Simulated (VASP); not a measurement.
# ZnS: self-consistent run

ZnS, R3m (no. 160), 6 atoms in the cell. R2SCAN; PAW potentials Zn, S (PBE set).

What the run is for: forces.

## Input

INCAR:
```
SYSTEM = ZnS
  ALGO = Normal
  EDIFF = 1E-6
  EFERMI = MIDGAP
  ENCUT = 410
  GGA_COMPAT = .FALSE.
  ISIF = 2
  ISMEAR = 0
  KPAR = 8
  LASPH = .TRUE.
  LCHARG = .FALSE.
  LMIXTAU = .TRUE.
  LREAL = .FALSE.
  LWAVE = .FALSE.
  METAGGA = R2SCAN
  NBANDS = 41
  NELM = 120
  PREC = Accurate
  SIGMA = 0.03
```

KPOINTS:
```
Automatic mesh
0
Gamma
  7 7 7
  0 0 0
```

POSCAR:
```
ZnS
1.0
    1.9030712007      1.0987386700      9.2584283565
   -1.9030712007      1.0987386700      9.2584283565
    0.0000000000     -2.1974773400      9.2584283565
Zn S
3 3
Direct
    0.4446134400      0.4446134400      0.4446134400
    0.2222694100      0.2222694100      0.2222694100
    0.9999711400      0.9999711400      0.9999711400
    0.3053625400      0.3053625400      0.3053625400
    0.5278423000      0.5278423000      0.5278423000
    0.0850493300      0.0850493300      0.0850493300
```

Commands:
```
cat potpaw_PBE.64/Zn/POTCAR potpaw_PBE.64/S/POTCAR > POTCAR
mpirun -np 8 vasp_std > vasp.out
```

## Result

- Pressure (GPa): 0.72
- Gap on the mesh (eV): 2.835
- Fermi level (eV): 3.425

Levels at the zone centre (eV from the valence top there):

| 1 | 2 | 3 |
|---|---|---|
| 0.000 | 0.000 | 2.835 |

The largest force is 0.434 eV/A.

VASP 6.6.1 took 1993 s on 8 cores (AMD EPYC 7R43 (Zen 3)), a shared host.
